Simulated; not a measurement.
Method: DFT PBE, scalar-relativistic, plane waves, PAW. Settings: cutoff 420 eV, Γ-centred meshes spaced at most about 0.3 Å⁻¹, and about 0.25 Å⁻¹ or finer for metals (2π included), Gaussian smearing. No spin polarisation.

Each guess is relaxed in cell and atoms at zero pressure, on a coarse mesh first where it starts far from rest and then on a converged one. The steps can't lower the symmetry of the start, but it can rise. Energies are static (0 K, no zero-point motion).

Two unrelaxed guesses for CsH₆:

Guess 1.

```yaml
crystal:
  lattice:
    - [4.55180, 0.00000, 0.00000]
    - [-2.27590, 3.94197, 0.00000]
    - [0.00000, 0.00000, 5.35884]
  atoms:
    - { symbol: Cs, position: [0.00000, 0.00000, 0.00000] }
    - { symbol: H, position: [0.42464, 0.85748, 0.50000] }
    - { symbol: H, position: [0.14252, 0.56715, 0.50000] }
    - { symbol: H, position: [0.43285, 0.57536, 0.50000] }
    - { symbol: H, position: [0.85748, 0.42464, 0.50000] }
    - { symbol: H, position: [0.56715, 0.14252, 0.50000] }
    - { symbol: H, position: [0.57536, 0.43285, 0.50000] }
```

Guess 2.

```yaml
crystal:
  lattice:
    - [-3.21824, 3.21824, 3.17919]
    - [3.21824, -3.21824, 3.17919]
    - [3.21824, 3.21824, -3.17919]
  atoms:
    - { symbol: Cs, position: [0.00000, 0.00000, 0.00000] }
    - { symbol: H, position: [0.71288, 0.71288, 0.00000] }
    - { symbol: H, position: [0.28712, 0.28712, 0.00000] }
    - { symbol: H, position: [0.70988, 0.00000, 0.70988] }
    - { symbol: H, position: [0.29012, 0.00000, 0.29012] }
    - { symbol: H, position: [0.00000, 0.70988, 0.70988] }
    - { symbol: H, position: [0.00000, 0.29012, 0.29012] }
```

Question: Where do they end, and which end is lower?

Answer: Guess 1 ends lower, by 68 meV/atom. Guess 1: P-62m at 13.7 Å³/atom → P-62m at 34.8 Å³/atom; Guess 2: I4/mmm at 18.8 Å³/atom → Im-3m at 43.7 Å³/atom. Counting H atoms around Cs (those within 1.25 times the shortest such distance or 1.15 times the sum of covalent radii, 1.27 where that leaves under three; a plus sign parts nearer from farther groups; the shortest distance is added where it exceeds 1.18 times the sum of covalent radii), the end of guess 1 has Cs 12+12 from 5.0 Å and the end of guess 2 has Cs 6+6. The end of guess 1 and the end of guess 2 both hold H–H pairs as short as in free H₂ molecules. End of guess 1. Conventional cell: a = 5.534 Å, c = 9.178 Å. Around Cs lie 12 H at 4.95 Å and 6 Cs at 5.53 Å; H is surrounded by 1 H at 0.75 Å, 2 H at 2.67 Å, 1 H at 2.79 Å, 2 H at 3.04 Å, 2 H at 3.23 Å, 2 H at 3.41 Å, 1 H at 3.54 Å, 2 H at 3.78 Å, 2 H at 4.90 Å and 2 Cs at 4.95 Å. End of guess 2. Conventional cell: a = 8.490 Å. Cs is surrounded by 6 H at 3.87 Å and 6 H at 4.62 Å; H is surrounded by 1 H at 0.76 Å, 1 Cs at 3.87 Å, 8 H at 4.28 Å and 1 Cs at 4.62 Å.

Ends held by symmetry can be saddle points. Neither end is the lowest form computed: that has space group P6/mmm (No. 191) and lies 4 meV/atom below the better end. No dispersion correction is applied, so the spacing and binding between layers, chains or molecules are poorly described (P-62m, Im-3m), and this can change margins and order among such cells. With hydrogen, zero-point motion can shift such differences by 10 meV/atom or more. Some types were kept out of the candidates beforehand, so the set may lack a known form.
